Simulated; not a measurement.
VAs:

```
V As
1.0
     3.06811    0.00000    0.00000
     0.00000    3.06811    0.00000
     0.00000    0.00000    3.06811
V As
1 1
Direct
  0.00000 0.00000 0.00000
  0.50000 0.50000 0.50000
```

The cell was built by a generator and needn't be a form met in nature.

Base run:

| Property | Result |
| --- | --- |
| Program | unnamed code |
| Functional | PBE |
| Potentials or basis | built-in PAW |
| Cutoff | 420 eV (not typed: the program's choice for these potentials) |
| k mesh | 7 × 7 × 7 |
| Occupations | fermi-dirac, width 0.05 eV |
| Spin | collinear spin, ferromagnetic start |
| Starting moments | [1.5, 0.0] μB |
| Fixed moment | 1.5 μB |

Its results: pressure 4.5 GPa; site moments V +1.27; As -0.01 μB.

Q: The run is repeated on the same cell with these changes: fixed moment from 1.5 μB to 4 μB; moments at the start from [1.5, 0.0] to [4.0, 0.0]. What comes out?

A: Pressure 28.3 GPa; site moments V +2.78; As +0.39 μB.

Caveats: the total moment is fixed, so each spin has its own Fermi level; the thresholds are loose for stress; the pressure on the cell as given is tens of GPa (some runs).

Of two timed runs behind this (PBE single point; inputs of 2 atoms), the shorter needed 0.99 s of wall time and the longer 1.3 s, on 2 threads of Arm Neoverse V2. The hosts were shared, so the times are rough. The program was a development build.
